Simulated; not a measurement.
NaTbSe₂ in the NaFeO2-type structure

The computed numbers are results of PBE, scalar-relativistic (collinear spin) in a plane-wave PAW code at 420 eV, Γ-centred 10×10×10 mesh, 0.05 eV Gaussian smearing. The datasets are the program's generated set soft_2.

```
CELL_PARAMETERS angstrom
2.08709 1.20498 6.98924
-2.08709 1.20498 6.98924
0.00000 -2.40996 6.98924
ATOMIC_POSITIONS crystal
Na 0.50000 0.50000 0.50000
Tb 0.00000 0.00000 0.00000
Se 0.25681 0.25681 0.25681
Se 0.74319 0.74319 0.74319
```

The structure was built from a prototype; whether the compound forms in it isn't claimed.

Magnetic state: ferromagnetic, site spin moments Tb 5.86 μB.

Which orbitals make up the states within about 0.6 eV of each band edge?

Valence edge: Tb 4f 88 %, Se 4p 12 %. Conduction edge: Tb 4f 95 %. Shares are among the projected shells; the gap is 0.41 eV.

Density of states (tetrahedra, averaged over 0.5 eV; states/eV per cell of 4 atoms; energy in eV from the Fermi level):

```json
{"E (eV)": "-4.60", "DOS": "4.7"}
{"E (eV)": "-4.10", "DOS": "7.5"}
{"E (eV)": "-3.60", "DOS": "2.4"}
{"E (eV)": "-3.10", "DOS": "6.1"}
{"E (eV)": "-2.60", "DOS": "3.0"}
{"E (eV)": "-2.10", "DOS": "6.5"}
{"E (eV)": "-1.60", "DOS": "5.0"}
{"E (eV)": "-1.10", "DOS": "2.6"}
{"E (eV)": "-0.60", "DOS": "0.3"}
{"E (eV)": "-0.10", "DOS": "2.0"}
{"E (eV)": "0.40", "DOS": "6.4"}
{"E (eV)": "0.90", "DOS": "5.6"}
{"E (eV)": "1.40", "DOS": "0.2"}
{"E (eV)": "1.90", "DOS": "1.0"}
{"E (eV)": "2.40", "DOS": "1.9"}
{"E (eV)": "2.90", "DOS": "2.3"}
{"E (eV)": "3.40", "DOS": "2.7"}
{"E (eV)": "3.90", "DOS": "3.7"}
{"E (eV)": "4.40", "DOS": "3.7"}
{"E (eV)": "4.90", "DOS": "3.4"}
```

Formal charges Na⁺, Tb³⁺, Se²⁻ leave Tb³⁺ with an open 4f⁸ shell. A part-filled shell gives a gap only if something splits it: here exchange and the crystal field leave a filled sub-band, and the gap is 0.41 eV.

Without a U the empty f levels lie too low, so this edge is partly the functional's doing; with a U it could pass to the Tb d band and the gap widen.

Hund's first rule gives Tb³⁺ with 8 f electrons 6 unpaired spins, a spin moment of 6 μB; the run has 5.86 μB on Tb (atomic spheres) and 8.23 f electrons on orthogonalised orbitals. The moment is close to the ion's, so in this run the shell is localised and nearly fully polarised. Without spin–orbit coupling the orbital moment, which adds to the spin in such a shell (free ion: L = 3 beside 2S = 6), is missing, so this isn't the moment that neutrons would see.

Semilocal functionals without a U place occupied f levels too high and empty ones too low, so gaps that touch them come out too small. Spin–orbit coupling, which matters for such heavy elements, is left out. The run wasn't fully tested for a lower electronic state. Site moments are of spin, integrated over atomic spheres. The moments were started parallel, and the real magnetic order may be another.

The open shells may stand above their lowest state, and forces and pressures are less sure for it.

The run behind this (4 atoms in its input, 2 SCF iterations) took 2.5 min of wall time on 2 threads of Arm Neoverse V1, with a peak memory of 2 GiB. Launch command: `dft run input.yaml --threads 2 --pin off --max-ram 2662MiB --backend cpu --events-out ev --progress --plain --runs-dir out`. The host was shared, so the time is rough. The program was a development build.
